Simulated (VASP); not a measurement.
# MgSe (Fm-3m) in VASP: notebook

The runs below take MgSe through single point, with r2SCAN, PBE.

All numbers are computed with VASP 6.6.1; they aren't measurements. Logs are shortened: lines on timing, memory, paths and dates and some standing lists are left out, and cuts for length are marked.

## (1) The cell of the first run

The structure is cubic, space group Fm-3m (No. 225). Conventional cell: a = 5.760 Å, b = 5.760 Å, c = 5.760 Å, α = 90.00°, β = 90.00°, γ = 90.00°. Around Mg (site symmetry m-3m) lie 6 Se at 2.88 Å. Se (site symmetry m-3m) has 6 Mg at 2.88 Å as nearest neighbours.

The cell was built by a generator and needn't be a form met in nature.

## (2) Single point, r2SCAN (hydrostatic strain +5.2%)

File POSCAR:

```
MgSe
1.0
    0.0000000000      2.8799235910      2.8799235910
    2.8799235910      0.0000000000      2.8799235910
    2.8799235910      2.8799235910      0.0000000000
Mg Se
1 1
Direct
    0.0000000000      0.0000000000      0.0000000000
    0.5000000000      0.5000000000      0.5000000000
```

File INCAR.step1:

```
ALGO = Normal ; EDIFF = 1E-4
ENCUT = 520 ; GGA = PE
ISMEAR = 0 ; LASPH = True
LCHARG = False ; LREAL = False
LWAVE = True ; NBANDS = 11
NELM = 100 ; PREC = Accurate
SIGMA = 0.01
```

File INCAR.step2:

```
ALGO = Normal ; EDIFF = 1E-6
ENCUT = 520 ; ISIF = 2
ISMEAR = 0 ; ISTART = 1
LASPH = True ; LCHARG = True
LELF = True ; LMIXTAU = True
LREAL = False ; LVHAR = True
LWAVE = False ; METAGGA = R2SCAN
NBANDS = 11 ; NELM = 100
PREC = Accurate ; SIGMA = 0.01
```

File KPOINTS:

```
k-points
0
Gamma
  8 8 8
```

Potentials or basis: VASP PAW PBE potentials, release 64 (Mg, Se).

Started as:

```sh
$ cat potpaw_PBE.64/Mg/POTCAR potpaw_PBE.64/Se/POTCAR > POTCAR
$ cp INCAR.step1 INCAR
$ mpirun -np 1 vasp_std > vasp.out
$ cp INCAR.step2 INCAR
$ mpirun -np 1 vasp_std > vasp.out
```

OUTCAR:

```text
EDIFF = 1E-6
   ENCUT = 520
   ISIF = 2
   ISMEAR = 0
   ISTART = 1
   LASPH = True
   LREAL = False
   METAGGA = R2SCAN
   NELM = 100
   PREC = Accurate

 ion  position               nearest neighbor table
   1  0.000  0.000  0.000-   2 2.88   2 2.88   2 2.88   2 2.88   2 2.88   2 2.88
   2  0.500  0.500  0.500-   1 2.88   1 2.88   1 2.88   1 2.88   1 2.88   1 2.88

  LATTYP: Found a face centered cubic cell.
 ALAT       =     5.7598471820

  Lattice vectors:

 A1 = (   0.0000000000,   2.8799235910,   2.8799235910)
 A2 = (   2.8799235910,   0.0000000000,   2.8799235910)
 A3 = (   2.8799235910,   2.8799235910,   0.0000000000)

Analysis of symmetry for initial positions (statically):
=====================================================================
 Subroutine PRICEL returns:
 Original cell was already a primitive cell.

 Routine SETGRP: Setting up the symmetry group for a
 face centered cubic supercell.

 Subroutine GETGRP returns: Found 48 space group operations
 (whereof 48 operations were pure point group operations)
 out of a pool of 48 trial point group operations.

The static configuration has the point symmetry O_h .

Analysis of symmetry for dynamics (positions and initial velocities):
=====================================================================
 Subroutine PRICEL returns:
 Original cell was already a primitive cell.

 Routine SETGRP: Setting up the symmetry group for a
 face centered cubic supercell.

 Subroutine GETGRP returns: Found 48 space group operations
 (whereof 48 operations were pure point group operations)
 out of a pool of 48 trial point group operations.

The dynamic configuration has the point symmetry O_h .

 Subroutine INISYM returns: Found 48 space group operations
 (whereof 48 operations are pure point group operations),
 and found     1 'primitive' translations

----------------------------------------------------------------------------------------

                                     Primitive cell

  volume of cell :      47.7719

  direct lattice vectors                    reciprocal lattice vectors
     0.000000000  2.879923591  2.879923591    -0.173615717  0.173615717  0.173615717
     2.879923591  0.000000000  2.879923591     0.173615717 -0.173615717  0.173615717
     2.879923591  2.879923591  0.000000000     0.173615717  0.173615717 -0.173615717

  length of vectors
     4.072827001  4.072827001  4.072827001     0.300711243  0.300711243  0.300711243

  position of ions in fractional coordinates (direct lattice)
     0.000000000  0.000000000  0.000000000
     0.500000000  0.500000000  0.500000000
[... 87 lines left out ...]
   PSTRESS=    0.0 pullay stress
   NELECT =       8.0000    total number of electrons
   NUPDOWN=      -1.0000    fix difference up-down
   EMIN   =  10.00;   EMAX   =-10.00  energy-range for DOS
   EFERMI =   0.00;   METHOD = LEGACY
   ISMEAR =     0;   SIGMA  =   0.01  broadening in eV -4-tet -1-fermi 0-gaus
   EFERMI_NEDOS =   21; number of points for ismear=-14 and -15
   IALGO  =     38    algorithm
   IMIX   =      4    mixing-type and parameters
     AMIX     =   0.40;   BMIX     =  1.00
     AMIX_MAG =   1.60;   BMIX_MAG =  1.00
  volume/ion in A,a.u.               =      23.89       161.19
  Fermi-wavevector in a.u.,A,eV,Ry     =   0.902361  1.705216 11.078628  0.814256
  Thomas-Fermi vector in A             =   2.025556
   LORBIT       =      0    0 simple, 1 ext, 2 COOP (PROOUT), +10 PAW based schemes
   METAGGA = R2SCAN    functional components
   LHFCALC =     F    Hartree Fock is set to
   AEXX    =    0.0000 exact exchange contribution
   IVDW    =     0    specifies the selected vdW correction
   LEPSILON=     F    determine dielectric tensor
   LRPA    =     F    only Hartree local field effects (RPA)
 non-spin polarized calculation
 Gauss-broadening in eV      SIGMA  =   0.01
  energy-cutoff  :      520.00
  volume of cell :       47.77
 maximum number of plane-waves:      1305
   NGX = 15   NGY = 15   NGZ = 15

 number of electron       8.0000000 magnetization

 Free energy of the ion-electron system (eV)
  ---------------------------------------------------
  ext. energy  EPLUGINS =         0.00000000
  ---------------------------------------------------
  free energy    TOTEN  =       -21.18905031 eV

  energy without entropy =      -21.18905031  energy(sigma->0) =      -21.18905031

 E-fermi :   1.8188     XC(G=0):  -9.1621

 val. band max:        1.7006223281   @ k =   0.0000   0.0000   0.0000
 cond. band min:       3.8593975518   @ k =   0.5000   0.5000   0.0000
 fundamental gap:      2.1587752237
 Fermi energy:         1.8188476329

 k-point     1 :       0.0000    0.0000    0.0000
  band No.  band energies     occupation
      1     -10.8543      2.00000
      2       1.7006      2.00000
      3       1.7006      2.00000
      4       1.7006      2.00000
      5       4.1210      0.00000
      6       9.7434      0.00000
      7       9.7434      0.00000
      8       9.7434      0.00000
      9      11.9372      0.00000
     10      11.9372      0.00000
     11      12.8242      0.00000
[... 309 lines left out ...]
 k-point    24 :      -0.3750    0.2500    0.1250
  band No.  band energies     occupation
      1      -9.9291      2.00000
      2      -1.9631      2.00000
      3      -0.0582      2.00000
      4       0.7611      2.00000
      5       6.6399      0.00000
      6       7.4300      0.00000
      7       9.5549      0.00000
      8      10.7215      0.00000
      9      12.9747      0.00000
     10      13.3197      0.00000
     11      15.9822      0.00000

 [... further k-points ...]

------------------------ aborting loop because EDIFF is reached ----------------------------------------

  FORCE on cell =-STRESS in cart. coord.  units (eV):
  Direction    XX          YY          ZZ          XY          YZ          ZX
  --------------------------------------------------------------------------------------
  -------------------------------------------------------------------------------------
  Total       -2.2859802     -2.2859802     -2.2859802      0.0000000      0.0000000      0.0000000
  in kB      -76.6672971    -76.6672971    -76.6672971      0.0000000      0.0000000      0.0000000
  external PRESSURE =     -76.6672971 kB  Pullay stress =       0.0000000 kB

 VOLUME and BASIS-vectors are now :
 -----------------------------------------------------------------------------
  energy-cutoff  :      520.00
  volume of cell :       47.77
      direct lattice vectors                 reciprocal lattice vectors
     0.000000000  2.879923591  2.879923591    -0.173615717  0.173615717  0.173615717
     2.879923591  0.000000000  2.879923591     0.173615717 -0.173615717  0.173615717
     2.879923591  2.879923591  0.000000000     0.173615717  0.173615717 -0.173615717

 POSITION                                       TOTAL-FORCE (eV/Angst)
 -----------------------------------------------------------------------------------
      0.00000      0.00000      0.00000        -0.000000     -0.000000      0.000000
      2.87992      2.87992      2.87992         0.000000      0.000000      0.000000
 -----------------------------------------------------------------------------------
    total drift:                               -0.000000     -0.000000      0.000000

  FREE ENERGIE OF THE ION-ELECTRON SYSTEM (eV)
  ---------------------------------------------------
  free  energy   TOTEN  =       -21.1890503149 eV

  energy  without entropy=      -21.1890503149  energy(sigma->0) =      -21.18905031
```

OSZICAR.step1:

```text
N       E                     dE             d eps       ncg     rms          rms(c)
DAV:   1     0.246102482395E+02    0.24610E+02   -0.33704E+03   638   0.577E+02
DAV:   2    -0.582754075972E+01   -0.30438E+02   -0.28700E+02   789   0.917E+01
DAV:   3    -0.772894027368E+01   -0.19014E+01   -0.18990E+01   774   0.248E+01
DAV:   4    -0.773986454379E+01   -0.10924E-01   -0.10924E-01   738   0.226E+00
DAV:   5    -0.773993274990E+01   -0.68206E-04   -0.68206E-04   752   0.183E-01    0.280E+00
DAV:   6    -0.740900031369E+01    0.33093E+00   -0.66063E-01   692   0.279E+00    0.167E+00
DAV:   7    -0.735911813793E+01    0.49882E-01   -0.23508E-01   740   0.181E+00    0.891E-01
DAV:   8    -0.735709512534E+01    0.20230E-02   -0.14395E-02   692   0.616E-01    0.264E-01
DAV:   9    -0.735691101050E+01    0.18411E-03   -0.47531E-04   740   0.105E-01    0.151E-01
DAV:  10    -0.735690696509E+01    0.40454E-05   -0.31312E-04   629   0.691E-02
   1 F= -.73569070E+01 E0= -.73569070E+01  d E =-.926384E-61
```

Wall time 75 s (1 thread of Intel Xeon Platinum 8488C (Sapphire Rapids), shared host); peak memory 0.18 GiB.

Results:

- Free energy: -21.1891 eV
- Pressure: -7.7 GPa
- Band gap on the k mesh: 2.16 eV, indirect (least direct gap 2.42 eV)

Levels at points of the mesh, in eV from the valence-band top:
```tsv
k point	band 2	band 3	band 4	band 5	band 6	band 7
(0.00, 0.00, 0.00)	0.00	0.00	0.00	2.42	8.04	8.04
(0.50, 0.00, 0.00)	-4.13	-0.44	-0.44	4.28	6.47	6.47
(0.50, 0.50, 0.00)	-3.49	-1.45	-1.45	2.16	4.93	11.22
```

Caveat: the PAW data sets were made with another functional, which shifts forces and pressure a little. A k mesh can miss the band edges.

## (3) Single point, PBE (biaxial_xy strain -4.2%)

File INCAR:

```
ALGO     = Fast           # electronic algorithm
EDIFF    = 1E-6           # SCF threshold, eV
ENCUT    = 520            # plane-wave cutoff, eV
GGA      = PE             # functional
ISIF     = 2              # what is computed and relaxed
ISMEAR   = -1             # smearing method
LASPH    = True           # aspherical terms in the spheres
LCHARG   = False          # write CHGCAR
LREAL    = False          # projectors in reciprocal space
LWAVE    = False          # write WAVECAR
NBANDS   = 11             # bands
NELM     = 60             # most SCF steps
PREC     = Accurate       # precision mode
SIGMA    = 0.02           # smearing width, eV
```

KPOINTS is that of step 2.

File POSCAR:

```
MgSe
1.0
    0.0000000000      2.6213461284      2.7362694451
    2.6213461284      0.0000000000      2.7362694451
    2.6213461284      2.6213461284      0.0000000000
Mg Se
1 1
Direct
    0.0000000000      0.0000000000      0.0000000000
    0.5000000000      0.5000000000      0.5000000000
```

Potentials or basis: VASP PAW PBE potentials, release 64 (Mg, Se).

Started as:

```sh
$ cat potpaw_PBE.64/Mg/POTCAR potpaw_PBE.64/Se/POTCAR > POTCAR
$ mpirun -np 1 vasp_std > vasp.out
```

Wall time 16 s (1 thread of Intel Xeon Platinum 8488C (Sapphire Rapids), shared host); peak memory 0.17 GiB.

Results (log left out):

```yaml
Free_energy: -7.3798 eV
Pressure: 8.1 GPa
Band_gap_on_the_k_mesh: 1.74 eV, indirect (least direct gap 3.00 eV)
```

Stress tensor (GPa, compression positive):
```
9.99 0.00 0.00
0.00 9.99 0.00
0.00 0.00 4.38
```

Levels at points of the mesh, in eV from the valence-band top:
| k point | band 1 | band 2 | band 3 | band 4 | band 5 | band 6 | band 7 | band 8 |
| --- | --- | --- | --- | --- | --- | --- | --- | --- |
| (0.00, 0.00, 0.00) | -13.51 | -0.20 | -0.20 | 0.00 | 3.00 | 6.97 | 7.40 | 7.40 |
| (0.50, 0.00, 0.00) | -12.20 | -5.51 | -0.89 | -0.72 | 3.76 | 5.88 | 6.30 | 9.07 |
| (0.50, 0.50, 0.00) | -11.94 | -4.84 | -1.96 | -1.96 | 1.98 | 3.71 | 12.08 | 12.77 |
| (0.50, 0.00, 0.50) | -11.77 | -4.80 | -2.37 | -1.97 | 1.74 | 3.56 | 12.02 | 12.47 |

## (4) Single point, r2SCAN (uniaxial_x strain -2.8%)

File POSCAR:

```
MgSe
1.0
    0.0000000000      2.7362694451      2.7362694451
    2.6607484085      0.0000000000      2.7362694451
    2.6607484085      2.7362694451      0.0000000000
Mg Se
1 1
Direct
    0.0000000000      0.0000000000      0.0000000000
    0.5000000000      0.5000000000      0.5000000000
```

File INCAR.step1:

```
SYSTEM = MgSe
ALGO     = Normal         ! electronic algorithm
EDIFF    = 1E-4           ! SCF threshold, eV
ENCUT    = 520            ! plane-wave cutoff, eV
GGA      = PE             ! functional
ISMEAR   = 0              ! smearing method
LASPH    = .TRUE.         ! aspherical terms in the spheres
LCHARG   = .FALSE.        ! write CHGCAR
LREAL    = .FALSE.        ! projectors in reciprocal space
LWAVE    = .TRUE.         ! write WAVECAR
NBANDS   = 11             ! bands
NELM     = 60             ! most SCF steps
PREC     = Accurate       ! precision mode
SIGMA    = 0.01           ! smearing width, eV
```

File INCAR.step2:

```
SYSTEM = MgSe
ALGO     = Normal         ! electronic algorithm
EDIFF    = 1E-6           ! SCF threshold, eV
ENCUT    = 520            ! plane-wave cutoff, eV
ISIF     = 2              ! what is computed and relaxed
ISMEAR   = 0              ! smearing method
ISTART   = 1            
LASPH    = .TRUE.         ! aspherical terms in the spheres
LCHARG   = .FALSE.        ! write CHGCAR
LMIXTAU  = .TRUE.       
LREAL    = .FALSE.        ! projectors in reciprocal space
LWAVE    = .FALSE.        ! write WAVECAR
METAGGA  = R2SCAN         ! meta-GGA
NBANDS   = 11             ! bands
NELM     = 60             ! most SCF steps
PREC     = Accurate       ! precision mode
SIGMA    = 0.01           ! smearing width, eV
```

File KPOINTS:

```
k-points
0
G
  8 8 8
  0 0 0
```

Potentials or basis: VASP PAW PBE potentials, release 64 (Mg, Se).

Started as:

```sh
$ cat potpaw_PBE.64/Mg/POTCAR potpaw_PBE.64/Se/POTCAR > POTCAR
$ cp INCAR.step1 INCAR
$ mpirun -np 1 vasp_std > vasp.out
$ cp INCAR.step2 INCAR
$ mpirun -np 1 vasp_std > vasp.out
```

OUTCAR:

```text
SYSTEM = MgSe
   EDIFF = 1E-6
   ENCUT = 520
   ISIF = 2
   ISMEAR = 0
   ISTART = 1
   LASPH = .TRUE.
   LREAL = .FALSE.
   METAGGA = R2SCAN
   NELM = 60
   PREC = Accurate

 ion  position               nearest neighbor table
   1  0.000  0.000  0.000-   2 2.66   2 2.66   2 2.74   2 2.74   2 2.74   2 2.74
   2  0.500  0.500  0.500-   1 2.66   1 2.66   1 2.74   1 2.74   1 2.74   1 2.74

  LATTYP: Found a body centered tetragonal cell.
 ALAT       =     3.8696693596
 C/A-ratio  =     1.3751812681

  Lattice vectors:

 A1 = (  -2.6607484085,   0.0000000000,  -2.7362694451)
 A2 = (  -2.6607484085,   0.0000000000,   2.7362694451)
 A3 = (   2.6607484085,   2.7362694451,   0.0000000000)

Analysis of symmetry for initial positions (statically):
=====================================================================
 Subroutine PRICEL returns:
 Original cell was already a primitive cell.

 Routine SETGRP: Setting up the symmetry group for a
 body centered tetragonal supercell.

 Subroutine GETGRP returns: Found 16 space group operations
 (whereof 16 operations were pure point group operations)
 out of a pool of 16 trial point group operations.

The static configuration has the point symmetry D_4h.
[... 175 lines left out ...]
      4       3.1537      2.00000
      5       6.7209      0.00000
      6      11.0356      0.00000
      7      11.0356      0.00000
      8      11.3153      0.00000
      9      13.4863      0.00000
     10      13.9196      0.00000
     11      15.1211      0.00000
[... 309 lines left out ...]
 k-point    24 :       0.3750    0.1250    0.1250
  band No.  band energies     occupation
      1      -9.6143      2.00000
      2      -0.3665      2.00000
      3       1.7652      2.00000
      4       2.7378      2.00000
      5       8.8093      0.00000
      6      10.1405      0.00000
      7      10.4777      0.00000
      8      11.6167      0.00000
      9      12.9793      0.00000
     10      15.6883      0.00000
     11      16.1836      0.00000

 [... further k-points ...]

------------------------ aborting loop because EDIFF is reached ----------------------------------------

  FORCE on cell =-STRESS in cart. coord.  units (eV):
  Direction    XX          YY          ZZ          XY          YZ          ZX
  --------------------------------------------------------------------------------------
  -------------------------------------------------------------------------------------
  Total        0.9254720      0.1958243      0.1958243      0.0000000      0.0000000     -0.0000000
  in kB       37.2153694      7.8745469      7.8745469      0.0000000      0.0000000     -0.0000000
  external PRESSURE =      17.6548211 kB  Pullay stress =       0.0000000 kB

 VOLUME and BASIS-vectors are now :
 -----------------------------------------------------------------------------
  energy-cutoff  :      520.00
  volume of cell :       39.84
      direct lattice vectors                 reciprocal lattice vectors
     0.000000000  2.736269445  2.736269445    -0.187917053  0.182730542  0.182730542
     2.660748408  0.000000000  2.736269445     0.187917053 -0.182730542  0.182730542
     2.660748408  2.736269445  0.000000000     0.187917053  0.182730542 -0.182730542

 POSITION                                       TOTAL-FORCE (eV/Angst)
 -----------------------------------------------------------------------------------
      0.00000      0.00000      0.00000        -0.000000      0.000000     -0.000000
      2.66075      2.73627      2.73627         0.000000      0.000000      0.000000
 -----------------------------------------------------------------------------------
    total drift:                               -0.000000     -0.000000      0.000000

  FREE ENERGIE OF THE ION-ELECTRON SYSTEM (eV)
  ---------------------------------------------------
  free  energy   TOTEN  =       -21.3684712540 eV

  energy  without entropy=      -21.3684712540  energy(sigma->0) =      -21.36847125
```

Run time: 100 s. Hardware: 1 thread of Intel Xeon Platinum 8488C (Sapphire Rapids), shared host; peak memory 0.19 GiB.

Results:

```yaml
Free_energy: -21.3685 eV
Pressure: 1.8 GPa
Band_gap_on_the_k_mesh: 2.36 eV, indirect (least direct gap 3.57 eV)
```

Stress tensor (GPa, compression positive):
```
3.72 0.00 0.00
0.00 0.79 0.00
0.00 0.00 0.79
```

Caveat: the PAW data sets were made with another functional, which shifts forces and pressure a little.

## (5) Overview

```csv
level,cell,smearing,gap on the mesh (eV),pressure (GPa)
r2SCAN,hydrostatic strain +5.2%,gaussian 0.01 eV,2.16,-7.7
PBE,biaxial_xy strain -4.2%,fermi-dirac 0.02 eV,1.74,8.1
r2SCAN,uniaxial_x strain -2.8%,gaussian 0.01 eV,2.36,1.8
```

Alike in all rows: task single point; potentials or basis VASP PAW PBE potentials, release 64 (Mg, Se); no spin polarisation; k mesh 8 × 8 × 8; cutoff (eV) 520.

Caveats: the PAW data sets were made with another functional, which shifts forces and pressure a little (some runs).

Absolute energies hang on the potentials; compare differences alone.
